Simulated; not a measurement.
Input

```yaml
crystal:
  lattice:
    - [14.0, 0.0, 0.0]
    - [0.0, 14.4, 0.0]
    - [0.0, 0.0, 14.8]
  atoms:
    - { symbol: Cr, position: [0.5, 0.5, 0.5], spin: 8.0 }
  symmetry: { detect: false, time_reversal: true }
hamiltonian:
  xc: revpbe
  pseudopotentials:
    kind: paw
    paw:
      Cr: "pseudopotentials/Cr.paw"
basis:
  ecutwfc: 420
  fft_grid_basis: typed
kpoints:
  mp_grid: { grid: [1, 1, 1], shift: [0, 0, 0] }
magnetization:
  spin_polarized: true
scf:
  occupations: { method: fermi_dirac, width: 0.01 }
output:
  write_density: true
  write_potential: true
  elf: true
  volumetric_format: npy
```

Terminal output

```
Warning: where an SCF of this run starts from atoms to list the orders of its open shells, Cr (site 0, from 0) starts with 5.00 μB on its 3d shell and 1.00 μB on its 4s shell, in the place of the 8.00 μB that the deck gives it: its open shells can hold no more by Hund's first rule. To start from spheres of the given moment, type scf.initial_density.shell_occupations: []
Engine: dft, aarch64-unknown-linux-gnu
Pseudopotentials: kind: paw
Pseudopotential: Cr, paw, valence charge 14, recommended cutoff 420 eV (normal) 
Functional definition: revPBE
  parameter kappa = 1.245
  parameter beta = 0.06672455060314922
  exchange = pbe_x(kappa = kappa, mu = beta*pi^2/3)
  correlation = pbe_c(beta = beta)
Crystal: 1 atoms, lattice volume = 2983.680 Å³
Basis set: ecut = 420 eV, 58327 PW (Γ)
Bands: 15, of which v1, the nominal top of the filled ones, is band 7 counted from 1 (6 counted from 0)
Symmetry: 1 space group operations
k-points: 1
Non-local potential: Cr, projectors of the file, l = 0: 3, l = 1: 2, l = 2: 3, l = 3: 1
PAW form: soft (Blöchl's): semilocal exchange-correlation on the pseudo side does not see the compensation charge
PAW frozen core: Cr, regenerated for the run's functional, and the local potential with it (the file was generated under x = pbe(κ = 0.804, μ = 0.2195149727645171), c = pbe(β = 0.06672455060314922))
PAW one-centre angular grid: Cr, 590 points (default); XC on 64 Gauss nodes
Initial density: superposition of atomic densities (neutral atoms: chi_scale 0, normalization atom)
Starting moments: Σ|m| = 8 μB on 1 of 1 site
Initial wavefunctions: pseudopotential atomic-orbital guess
Functional: x = revpbe(κ = 1.245, μ = 0.2195149727645171), c = pbe(β = 0.06672455060314922)
iter 1 solved again at ethr=1.85e-3 eV; its pass at ethr=3.10e-3 eV (dr2=2.59e-1 eV) is discarded
SCF iter   1: F=—  HF=-3377.410218 eV  |F-HF|=—  |Δ(HF+E_count)|=         —  Δρ=2.71e-3 (↑2.71e-3 ↓5.79e-5)  dr2=2.76e-1  dr2_m=5.15e-2  M=6.000 μB ∫|m|=6.018 μB  β_m=0.30  ethr=1.85e-3  ⟨swp⟩=1.0  Hψ=258  notcnv=0
Mixer restart at iter 1: flushing history
spin=Collinear: Resta preconditioning applied to the charge; magnetization (m = ρ↑ − ρ↓) channel mixes plain (no charge-response kernel on spin).
SCF iter   2: F=—  HF=-3377.356669 eV  |F-HF|=—  |Δ(HF+E_count)|=   5.35e-2  Δρ=2.94e-4 (↑2.94e-4 ↓2.69e-4)  dr2=8.80e-3  dr2_m=1.08e-3  M=6.000 μB ∫|m|=6.016 μB  β_m=0.31  ethr=1.85e-3  ⟨swp⟩=4.5  Hψ=76  notcnv=0
SCF iter   3: F=—  HF=-3377.355846 eV  |F-HF|=—  |Δ(HF+E_count)|=   8.23e-4  Δρ=1.63e-4 (↑1.63e-4 ↓1.60e-4)  dr2=2.92e-3  dr2_m=3.15e-4  M=6.000 μB ∫|m|=6.016 μB  β_m=0.53  ethr=6.29e-5  ⟨swp⟩=3.0  Hψ=68  notcnv=0  defer=1
SCF iter   4: F=—  HF=-3377.355699 eV  |F-HF|=—  |Δ(HF+E_count)|=   1.47e-4  Δρ=4.70e-5 (↑4.70e-5 ↓8.40e-6)  dr2=7.41e-5  dr2_m=1.15e-5  M=6.000 μB ∫|m|=6.016 μB  β_m=0.68  ethr=2.08e-5  ⟨swp⟩=5.0  Hψ=92  notcnv=0  defer=1
SCF iter   5: F=—  HF=-3377.355821 eV  |F-HF|=—  |Δ(HF+E_count)|=   1.22e-4  Δρ=3.59e-6 (↑3.59e-6 ↓1.39e-6)  dr2=1.13e-6  dr2_m=1.12e-7  M=6.000 μB ∫|m|=6.016 μB  β_m=0.75  ethr=5.29e-7  ⟨swp⟩=4.0  Hψ=73  notcnv=0  defer=5
SCF iter   6: F=—  HF=-3377.355852 eV  |F-HF|=—  |Δ(HF+E_count)|=   3.07e-5  Δρ=1.04e-6 (↑1.04e-6 ↓1.62e-7)  dr2=1.27e-8  dr2_m=5.87e-9  M=6.000 μB ∫|m|=6.016 μB  β_m=0.82  ethr=8.04e-9  ⟨swp⟩=3.0  Hψ=64  notcnv=0  defer=5
iter 7 met the thresholds in force, and the SCF goes on: an eigenvalue changes by 3.59 meV, over its tolerance of 0.08 meV (output.eigenvalues, Limitations)
SCF iter   7: F=-3377.355854 eV  HF=-3377.355854 eV  |F-HF|=2.11e-9  |Δ(HF+E_count)|=   2.45e-6  Δρ=6.00e-7 (↑6.00e-7 ↓4.72e-8)  dr2=8.68e-9  dr2_m=2.14e-9  M=6.000 μB ∫|m|=6.016 μB  β_m=0.91  ethr=9.05e-11  ⟨swp⟩=12.0  Hψ=210  notcnv=0
iter 8 met the thresholds in force, and the SCF goes on: an eigenvalue changes by 0.54 meV, over its tolerance of 0.50 meV (output.eigenvalues, Limitations)
SCF iter   8: F=-3377.355854 eV  HF=-3377.355854 eV  |F-HF|=4.76e-10  |Δ(HF+E_count)|=   6.71e-9  Δρ=2.15e-8 (↑2.15e-8 ↓2.34e-9)  dr2=7.68e-12  dr2_m=3.20e-12  M=6.000 μB ∫|m|=6.016 μB  β_m=1.00  ethr=6.20e-11  ⟨swp⟩=4.5  Hψ=143  notcnv=0
Mixer restart at iter 8: flushing history
SCF iter   9: F=-3377.355854 eV  HF=-3377.355854 eV  |F-HF|=1.64e-11  |Δ(HF+E_count)|=  4.92e-10  Δρ=2.12e-8 (↑2.12e-8 ↓6.08e-9)  dr2=1.31e-11  dr2_m=1.72e-12  M=6.000 μB ∫|m|=6.016 μB  ethr=1.00e-12  ⟨swp⟩=3.5  Hψ=116  notcnv=0
SCF 1 converged in 9 iterations: F = -3377.355854 eV  dr2 = 1.31e-11
iteration 9: the least curvature of the free energy that was read at this close is 0.713 (0.892 in the run's own bands): not negative
WARN: The output density's exchange-correlation potential varies sharply where the density is thin. Do not read a vacuum level from v_tot or v_xc, or from such a field of the output density. On a cell that repeats whose density bears no net charge and no dipole along the vacuum's axis use v_es (v_loc + v_h of the components); under efield.dipole_correction with no amplitude use v_es + v_field, which holds any external_charges[].barrier, or the levels of the report's work_function block, which leave it out; under a non-zero efield.amplitude the vacuum is tilted and has no level; on a cell that repeats and bears such a dipole with no correction it is tilted too, and efield.dipole_correction with no amplitude gives each side of its ramp a level where efield: is served; in a cell that repeats whose density bears a net charge (total_charge, or a fill off its count) it is curved and has none; of a slab under crystal.periodic whose density bears no net charge use v_es, which has a level on each side, short of where the two are joined; of another it falls or rises all the way out and has none; of a slab beside external_charges read slab_vacuum_level instead, which it has where they leave it neutral. The grid or the basis barely resolves most such structure, and the values can differ between equally converged runs; as a rule a tighter scf.convergence.dr2_threshold does not remove it. Where the density itself ripples (under the LDA too) a higher basis.ecutwfc lessens it. The files hold the spikes' plane waves up to the density's cutoff. Files: v_tot_of_output_density and the like, and their columns of v_z.tsv (output.write_potential); v_xc_of_output_density and the like, and their columns of v_comp_z.tsv (output.write_potential_components). Measured: with its Gaussian average of σ = 0.25 Å subtracted twice, the exchange-correlation potential is over 0.1 eV at 8893 of the grid points where the equally averaged density (valence and model cores) is under 1e-3 e/Å³, and 3.23 eV at the most among them, at an averaged density of 1.9e-4 e/Å³. The input density's (outcome.potential() and, of a run that writes arrays, v_tot and v_xc) is over 0.1 eV, so measured, at 9376 points of its own thin density, 3.23 eV at the most. See output.write_potential in the manual, Limitations
SCF converged after 9 iterations
an eigenvalue changed by more than its tolerance at an iteration that met the thresholds in force, so the SCF went on 2 times, its first undamped step at iteration 8: the last check found none over its tolerance
Magnetization: 6.0000 μB (10.0000 up, 4.0000 down)
Absolute magnetization: 6.0162 μB (∫|ρ↑−ρ↓|, with the PAW one-centre terms)
Spin contamination: 0.0001 ħ² per cell (⟨S²⟩ above its minimum at these occupations)
Per-site moments (μB) at R_I (Å): [(5.999867106207684, 5.775)]
Free energy (F): -3377.355854 eV
Harris-Foulkes:  -3377.355854 eV  (|F-HF|=1.64e-11)
Internal energy: -3377.355854 eV  (E = F + TS)
E sigma→0 (E₀):  -3377.355854 eV
Fermi energy:    -2.479152 eV
--- Per-component energies (eV) ---
  E_band       = -430.712178
  E_kinetic    = 344.562419
  E_local      = -3942.977403  (includes V_loc(G=0)·N_el)
  E_nonlocal   = 91.407741
  E_hartree    = 1752.329823
  E_xc         = -135.372339
  E_vxc        = -171.650370  (∫ρ·V_xc dr)
  E_paw        = -1209.368359  (= ΣΔE_a)
  E_vpaw       = -256.714376  (= ΣTr[D̂ρ^β])
  E_aug_tail   = 0.000384  (compensation charges beyond the density's cutoff)
  E_ewald      = -277.901696
  E_core_change = -0.036424  (= ΣΔE_core)
  E_smearing   = -0.000000  (= −TS)
  E_closure    = -0.000000  (closes the sum)
  Σ components = -3377.355854   (vs F -3377.355854, Δ=0.00e0)
--- Band table (eV) ---
  k-point 0 ↑: bands = ["-74.6846", "-46.1086", "-46.1086", "-46.1086", "-4.3167", "-3.5733", "-3.5733", "-3.5733", "-3.5733", "-3.5733", "-1.0797", "-1.0781", "-1.0761", "-0.2293", "0.4350"]
  k-point 0 ↓: bands = ["-70.3022", "-41.7388", "-41.7388", "-41.7388", "-1.4011", "0.1702", "0.4715", "0.4722", "0.4790", "0.4790", "0.4792", "0.7150", "0.7500", "0.7866", "0.7994"]
```

Launched by

```sh
dft run input.yaml --threads 4 --pin off --max-ram 8192MiB --backend cpu --events-out ev --progress --plain --runs-dir out
```

On 4 threads of Arm Neoverse V2 (shared host) this took about 11 s of wall time and 41 s of CPU time, with 1.6 GiB at the peak.
